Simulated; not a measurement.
Structure types of AlAs were relaxed at one common pressure (all-electron LAPW under PBE, scalar-relativistic, no spin polarisation, zero temperature). They take these volumes:

```json
{"type": "rocksalt", "space group": "Fm-3m", "V (Å³/atom)": "13.06"}
{"type": "CsCl", "space group": "Pm-3m", "V (Å³/atom)": "12.31"}
{"type": "zincblende", "space group": "F-43m", "V (Å³/atom)": "15.70"}
{"type": "wurtzite", "space group": "P6_3mc", "V (Å³/atom)": "15.69"}
{"type": "NiAs", "space group": "P6_3/mmc", "V (Å³/atom)": "13.05"}
```

Q: At about which pressure, and is the densest type also the lowest in enthalpy?

A: 62 GPa. The densest is CsCl, and it is 67 meV/atom above NiAs: its gain in pV doesn't pay for its higher energy here.

Cost: 5 timed runs behind this (inputs of 2 to 4 atoms) needed 27 to 97 s of wall time each (median 42 s), on one thread of Arm Neoverse V2. The hosts were shared, and the program was a development build.
